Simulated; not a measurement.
# Mg5Te3, before and after

The guess for Mg5Te3 was made by a generator: species swapped into a database cell of Ti3Al5 (Pmmm, No. 47), with Te on the Ti sites and Mg on the Al sites. The dimensions are guesses.

start.cif

```cif
data_structure
_symmetry_space_group_name_H-M 'P 1'
_symmetry_Int_Tables_number 1
_cell_length_a 4.5250
_cell_length_b 4.6560
_cell_length_c 9.3763
_cell_angle_alpha 90.000
_cell_angle_beta 90.000
_cell_angle_gamma 90.000
_cell_volume 197.55
loop_
_atom_site_label
_atom_site_type_symbol
_atom_site_fract_x
_atom_site_fract_y
_atom_site_fract_z
_atom_site_occupancy
Mg1 Mg 0.00000 0.00000 0.50000 1
Mg2 Mg 0.00000 0.00000 0.00000 1
Mg3 Mg 0.50000 0.50000 0.00000 1
Mg4 Mg 0.50000 0.00000 0.74223 1
Mg5 Mg 0.50000 0.00000 0.25777 1
Te1 Te 0.00000 0.50000 0.76507 1
Te2 Te 0.00000 0.50000 0.23493 1
Te3 Te 0.50000 0.50000 0.50000 1
```

These are results of an electronic-structure code, DFT PBE, scalar-relativistic, plane waves, PAW, not measurements. Cutoff 420 eV, Gaussian smearing, Γ-centred meshes. Cell and atoms relax first on a coarse mesh, the cell is then made exact in the group found at 0.06 to 0.08 Å, and last on a converged mesh; the steps can't lower the symmetry of their start. No spin polarisation.

end.cif

```cif
data_structure
_symmetry_space_group_name_H-M 'P 1'
_symmetry_Int_Tables_number 1
_cell_length_a 4.1196
_cell_length_b 4.3711
_cell_length_c 11.2300
_cell_angle_alpha 90.000
_cell_angle_beta 90.000
_cell_angle_gamma 90.000
_cell_volume 202.22
loop_
_atom_site_label
_atom_site_type_symbol
_atom_site_fract_x
_atom_site_fract_y
_atom_site_fract_z
_atom_site_occupancy
Mg1 Mg 0.00000 0.00000 0.50000 1
Mg2 Mg 0.00000 0.00000 0.00000 1
Mg3 Mg 0.50000 0.50000 0.00000 1
Mg4 Mg 0.00000 0.50000 0.73296 1
Mg5 Mg 0.00000 0.50000 0.26704 1
Te1 Te 0.50000 0.00000 0.80329 1
Te2 Te 0.50000 0.00000 0.19671 1
Te3 Te 0.50000 0.50000 0.50000 1
```

The symmetry stays Pmmm (No. 47). The volume per atom grows by 2.4 %, from 24.7 to 25.3 Å³. The shortest distance goes from 3.16 Å (Mg–Te) to 3.00 Å (Mg–Te and Mg–Mg). The end is written in a standard setting, so origin, axes and order of atoms can differ from the start's.

```yaml
Volume_per_atom: 25.28 Å³
Density: 4.14 g/cm³
Formation_energy: −0.37 eV/atom
Gap_on_the_8×8×4_mesh_of_the_8-atom_cell: 0 eV (a metal)
```

The zero of energy is the elements' standard structures at the same level; no fitted shifts are applied.

The last run used Gaussian smearing of 0.10 eV. Spin–orbit coupling, which can matter for Te, is left out. The reference form of Te is held partly by dispersion forces, which this level lacks. A structure relaxed within its symmetry needn't be a true minimum. Another cell of the same search, in P2_1/m, lies 107 meV/atom lower, so this cell isn't the stable form at this level.

Time and hardware: 3 of the runs behind this (PBE cell relaxation; inputs of 8 to 16 atoms) needed 32 s to 2.6 min of wall time each, on 1 to 4 threads of Intel Xeon 6975P-C (Granite Rapids). Launch command of the longest: `dft run input.yaml --threads 1 --pin off --max-ram 2560MiB --backend cpu --events-out ev --progress --plain --runs-dir out`. The hosts were shared, and the program was a development build.
